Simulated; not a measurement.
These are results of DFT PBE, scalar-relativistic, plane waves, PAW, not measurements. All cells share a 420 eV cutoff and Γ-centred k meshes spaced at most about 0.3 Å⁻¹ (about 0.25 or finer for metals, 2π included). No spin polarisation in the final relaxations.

Temperature and zero-point effects are left out. All come from trial cells, and lower structures may exist.

Task: Order these relaxed structures of Mg2ZnTe3 by energy, lowest first, with the energy over the lowest of them.
A.

```xyz
6
Lattice="-2.0873 2.0873 8.9155 2.0873 -2.0873 8.9155 2.0873 2.0873 -8.9155" Properties=species:S:1:pos:R:3 pbc="T T T"
Mg    0.0000    0.0000   11.8862
Mg    0.0000    0.0000    5.9448
Zn    0.0000    0.0000    0.0000
Te    0.0000    0.0000   14.8979
Te    0.0000    0.0000    8.9155
Te    0.0000    0.0000    2.9332
```

B.

```xyz
12
Lattice="4.1997 0.0000 0.0000 -2.0999 3.6371 0.0000 0.0000 0.0000 20.3284" Properties=species:S:1:pos:R:3 pbc="T T T"
Mg    0.0000    0.0000   16.9787
Mg    0.0000    0.0000    3.3497
Mg    0.0000    0.0000   13.5138
Mg    0.0000    0.0000    6.8145
Zn    0.0000    0.0000   10.1642
Zn    0.0000    0.0000    0.0000
Te    0.0000    2.4247   15.2463
Te    0.0000    2.4247    1.6103
Te    0.0000    2.4247    8.5539
Te    2.0999    1.2124   18.7181
Te    2.0999    1.2124    5.0821
Te    2.0999    1.2124   11.7744
```

C.

```xyz
12
Lattice="4.5165 0.0000 0.0000 -2.2582 3.9114 0.0000 0.0000 0.0000 22.3067" Properties=species:S:1:pos:R:3 pbc="T T T"
Mg    0.0000    2.6076    7.5272
Mg    0.0000    2.6076   14.8645
Mg    2.2582    1.3038    3.7112
Mg    2.2582    1.3038   18.6806
Zn    0.0000    2.6076    0.0424
Zn    2.2582    1.3038   11.1957
Te    0.0000    2.6076    2.7265
Te    0.0000    2.6076   10.3577
Te    0.0000    2.6076   17.6831
Te    2.2582    1.3038    6.5297
Te    2.2582    1.3038   13.8798
Te    2.2582    1.3038   21.5110
```

Result: C (0 meV/atom), B (136 meV/atom), A (149 meV/atom). Forms: C Mg and Zn ordered on wurtzite sites, P6_3mc; B Mg and Zn ordered on nickel arsenide sites, P6_3/mmc; A Mg and Zn ordered on rock salt sites, I4/mmm. Counting Te atoms around Mg and Zn (those within 1.25 times the shortest such distance or 1.15 times the sum of covalent radii): C has Mg 4, Zn 4; B has Mg 6, Zn 6; A has Mg 6, Zn 6.

For metals, differences of a few meV/atom aren't resolved. These runs have no spin–orbit coupling, which can matter for Te. Cells relaxed within their symmetry can be saddle points. Some structure types and database cells were kept out of the candidates from the start, so a known form may be missing.

Timing: 3 of the runs behind this (PBE cell relaxation; inputs of 6 to 12 atoms) needed 3.7 to 7.7 min of wall time each, on one thread of Intel Xeon Platinum 8259CL (Skylake/Cascade Lake). Launch command: `dft run input.yaml --threads 1 --pin off --max-ram 2560MiB --backend cpu --events-out ev --progress --plain --runs-dir out`. The hosts were shared with other jobs. The program was a development build.
